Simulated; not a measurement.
# Guessed and relaxed cells of TiO

A trial structure of TiO was built thus: close-packed metal layers stacked AB, with sites between them filled layer by layer (P6_3mc, No. 186) (elements of the layers in order: Ti Ti). Lengths were set from tabulated atomic sizes, so they are only a guess.

start:

Space group P6_3mc (No. 186). a = 3.239 Å, b = 3.239 Å, c = 5.329 Å, α = 90.00°, β = 90.00°, γ = 120.00°
| atom | site | symmetry | x | y | z |
| --- | --- | --- | --- | --- | --- |
| Ti | 2b | 3m. | 0.3333 | 0.6667 | 0.0000 |
| O | 2b | 3m. | 0.3333 | 0.6667 | 0.3731 |

Computed with DFT PBE, scalar-relativistic, plane waves, PAW. Cutoff 420 eV, Gaussian smearing, Γ-centred meshes. Cell and atoms relax first on a coarse mesh and then on a converged one. In between, the cell is made exact in the group found at 0.06 Å. The steps can't lower the symmetry of their start. Collinear spin, starting moments Ti 1.0 (×2) μB; they died out on the coarse mesh, so the last step has no spin.

end:

Space group P6_3mc (No. 186). a = 3.013 Å, b = 3.013 Å, c = 6.068 Å, α = 90.00°, β = 90.00°, γ = 120.00°
```
atom  site  symmetry       x       y       z
  Ti    2b       3m.  0.3333  0.6667  0.0298
   O    2b       3m.  0.3333  0.6667  0.3433
```

The symmetry stays P6_3mc (No. 186). The end has the wurtzite type. The volume per atom shrinks by 1.5 %, from 12.1 to 11.9 Å³. The shortest distance goes from 1.99 Å (Ti–O) to 1.90 Å (Ti–O). The ratio c/a of the conventional cell changes by a factor of 1.22. The energy falls by about 0.17 eV/atom (the start's value is from the coarse mesh).

For TiO, the volume per atom is 11.92 Å³. The density is 4.45 g/cm³. The energy over the elements is −2.234 eV/atom and the gap on the 12×12×6 mesh of the 4-atom cell is 0.28 eV.

Energies over the elements count from the elements' standard structures at the same level (O₂ as a molecule), with no fitted energy shifts. Whether it is stable depends on the other phases of the system, which aren't compared here.

The last run used Gaussian smearing of 0.02 eV. Kohn–Sham gaps at this level usually fall short of measured ones. Small gaps are read on the mesh alone, and bands can cross between its points. A structure relaxed within its symmetry needn't be a true minimum. In all, the 3 runs took 3.7 min on 1 thread of Arm Neoverse N1 (shared host).
